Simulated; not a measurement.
## Structure search for B3C2

Theory: DFT PBE, scalar-relativistic, plane waves, PAW. All cells share a 420 eV cutoff and Γ-centred k meshes spaced at most about 0.3 Å⁻¹ (about 0.25 or finer for metals, 2π included). No spin polarisation.

The zero of energy is the elements' standard structures at the same level; no fitted shifts are applied.

Temperature and zero-point effects are left out. Only the structures computed here compete, so a lower one can exist. The k mesh leaves some 4 meV/atom of noise in the energy of each metallic cell. No dispersion correction is applied, so the spacing and binding between layers, chains or molecules are poorly described (R-3m at 9.4 Å³/atom, Cmmm, R-3m at 8.8 Å³/atom, P-3m1), and this can change margins and order among such cells. In R-3m at 9.4 Å³/atom, R3m, Cm, R-3m at 8.8 Å³/atom, P-3m1 an odd number of electrons in the primitive cell allows no gap without spin; a larger cell or a magnetic state could open one. The reference form of C is held partly by dispersion forces, which this level lacks.

Invented guesses were relaxed alike, and ends that match in structure were merged. ΔE counts from the first row. Coordination counts C atoms around B (those within 1.25 times the shortest such distance or 1.15 times the sum of covalent radii, 1.27 where that leaves under three; a plus sign parts nearer from farther groups; the shortest distance is added where it exceeds 1.18 times the sum of covalent radii; a slash parts the counts of unlike sites). The ends were matched against large subsets of the Crystallography Open Database and the Materials Project, so a missing match doesn't prove that a structure is unreported.

```tsv
#	reached from	type and space group	atoms	Å³/atom	coordination	ΔE (meV/atom)	gap on mesh (eV)	in databases
1	Li3Ga2 type (R-3m)	R-3m (No. 166)	5	9.4	B 2/3	0	0.00	no match
2	a cell proposed by chemical analogy	R3m (No. 160)	15	7.5	B 1/2/3	212	0.00	no match
3	a cell proposed by chemical analogy	I-4m2 (No. 119)	10	7.1	B 2/4/8 from 2.8 Å	297	0.00	no match
4	a cell proposed by chemical analogy	Cmmm (No. 65)	10	8.0	B 1/2/3	339	0.00	no match
5	random cell without symmetry	Cm (No. 8)	5	7.4	B 2/2+1/3	426	0.00	no match
6	tetradymite type (R-3m)	R-3m (No. 166)	5	8.8	B 3/6 from 2.1 Å	667	0.00	no match
7	A-type sesquioxide type (P-3m1)	P-3m1 (No. 164)	5	8.9	B 3/6 from 2.1 Å	667	0.00	no match
```

The lowest: Space group R-3m (No. 166), trigonal, a = 2.739 Å, c = 21.664 Å. B on a site of symmetry 3m is surrounded by 3 C at 1.58 Å; B on a site of symmetry -3m has 2 C at 1.52 Å; C is surrounded by 4 B at 1.52–1.58 Å. Its energy over the elements is +0.20 eV/atom. The separate elements lie lower, so it is unstable against them. An observed structure of this formula, if there is one, may be missing.

```cif
data_structure
_symmetry_space_group_name_H-M 'P 1'
_symmetry_Int_Tables_number 1
_cell_length_a 7.3924
_cell_length_b 7.3924
_cell_length_c 7.3924
_cell_angle_alpha 21.354
_cell_angle_beta 21.354
_cell_angle_gamma 21.354
_cell_volume 46.92
loop_
_atom_site_label
_atom_site_type_symbol
_atom_site_fract_x
_atom_site_fract_y
_atom_site_fract_z
_atom_site_occupancy
B1 B 0.40544 0.40544 0.40544 1
B2 B 0.59456 0.59456 0.59456 1
B3 B 0.00000 0.00000 0.00000 1
C1 C 0.92974 0.92974 0.92974 1
C2 C 0.07026 0.07026 0.07026 1
```

The second: Space group R3m (No. 160), trigonal, a = 5.743 Å, c = 11.737 Å. B on its first site has 1 C at 1.57 Å, 4 B at 1.77–1.85 Å and 1 B at 1.96 Å; around B on its second site lie 1 C at 1.53 Å, 1 C at 1.63 Å and 4 B at 1.85 Å; around B on its third site lie 3 C at 1.68–1.74 Å, 3 B at 1.85–1.96 Å and 1 C at 2.20 Å; around C on a site of symmetry m lie 2 B at 1.53–1.57 Å and 2 B at 1.68 Å; 3 more sites not described. Counting C atoms around B, the first has B 2/3 and the second has B 1/2/3. The second holds B–B units of three or more atoms (shortest 1.77 Å) and C–C units of three or more atoms (shortest 1.31 Å); in the first the shortest B–B distance is 2.22 Å, near bonding range too and the shortest C–C distance is 2.74 Å. Cells relaxed within their symmetry can be saddle points. Some types were kept out of the candidates beforehand, so the set may lack a known form.
